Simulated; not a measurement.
## Two states of Bi₂ClO₄

```yaml
crystal:
  lattice:
    - [3.77797, -0.14127, 0.06019]
    - [-0.14127, 4.10617, -0.01968]
    - [0.13854, -0.04531, 9.37184]
  atoms:
    - { symbol: Bi, position: [0.47292, 0.51901, 0.71928] }
    - { symbol: Bi, position: [0.52071, 0.47638, 0.29039] }
    - { symbol: O, position: [0.49686, 0.98095, 0.82794] }
    - { symbol: O, position: [0.02607, 0.47680, 0.80149] }
    - { symbol: O, position: [0.47101, 0.93685, 0.14305] }
    - { symbol: O, position: [0.98594, 0.51631, 0.16124] }
    - { symbol: Cl, position: [0.02306, 0.01593, 0.49717] }
```

Level: PBE; 420 eV; 5×5×2 Γ-centred mesh; fermi-dirac occupations (width 0.1 eV); the program, fixed geometry. The cell carries a charge of +1 e on a uniform background.

State A: O3 up, O4 up, O5 up, O6 up (collinear spin). State B: no moments (collinear spin).

Question: Which state is lower, and how do they differ?

Answer: State A is lower by 96.5 meV an atom at zero smearing; in free energy at this smearing B lies +86.8 meV an atom from A.

| state | free energy (meV/atom) | largest moment in a small sphere (μB) | net moment (μB/cell) | gap on mesh (eV) | pressure (GPa) | largest force (eV/Å) |
| --- | --- | --- | --- | --- | --- | --- |
| A | 0.0 | 1.21 | 3.64 | metal | n/a | 6.73 |
| B | 86.8 | 0.00 | 0.00 | metal | n/a | 6.73 |

Origin: a cell with a point defect, so it need not be a known compound. Caveats: the k mesh is coarse if the cell is a metal; atoms or cell far from equilibrium; charged cell with a uniform background; the input typed no starting moments.

Of two timed runs behind this (inputs of 7 atoms), the shorter took 2.6 min of wall time and the longer 2.9 min, on one thread (processor not recorded). The program was a development build.
